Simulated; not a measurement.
YSb built on the zincblende prototype was relaxed with 4 functionals, cell and atoms free, the symmetry of the start kept (meshes: PBE 6×6×6, r2SCAN 6×6×6, PBEsol 6×6×6, LDA 6×6×6). (Calculated; spin-unpolarised; the phase may be known or hypothetical.)

The LDA result:
```
Y Sb
1.0
     0.00000    3.39614    3.39614
     3.39614    0.00000    3.39614
     3.39614    3.39614    0.00000
Y Sb
1 1
Direct
  0.00000 0.00000 0.00000
  0.25000 0.25000 0.25000
```

It is cubic, F-43m (No. 216); conventional cell a = 6.792 Å, 39.17 Å³ an atom. Around Y lie 4 Sb at 2.94 Å; around Sb lie 4 Y at 2.94 Å.

Q: Order the functionals by the relaxed volume, smallest first.
A. PBEsol
B. r2SCAN
C. LDA
D. PBE

A: C (39.17 Å³/atom), A (40.38 Å³/atom), B (41.72 Å³/atom), D (42.02 Å³/atom).

Q: What lattice does PBE give?

A: a = 6.953 Å; the volume differs by +7.3 % from LDA's. Y is surrounded by 4 Sb at 3.01 Å; Sb is surrounded by 4 Y at 3.01 Å.

Q: What lattice does r2SCAN give?

A: a = 6.937 Å; the volume differs by +6.5 % from LDA's. Around Y lie 4 Sb at 3.00 Å; around Sb lie 4 Y at 3.00 Å.

Q: Held at the r2SCAN cell, what mean stress do LDA and PBE find, and does its sign point to their own minimum?

A: Yes. LDA -2.39 GPa, and its relaxed volume is -6.1 % from r2SCAN's; PBE +0.24 GPa, and its relaxed volume is +0.7 % from r2SCAN's. Compression counts positive, so a positive stress asks for a larger cell.

Wall time of the runs with 2 atoms in the input: LDA single point, 1.8 s; PBE band structure, 3.4 s; PBEsol relaxation, 5.6 s; LDA relaxation, 6.2 s; PBE relaxation, 6.6 s; r2SCAN relaxation, 10 s. They ran on 2 threads of Arm Neoverse V1. This isn't a like-for-like benchmark. The hosts were shared, and the program was a development build.
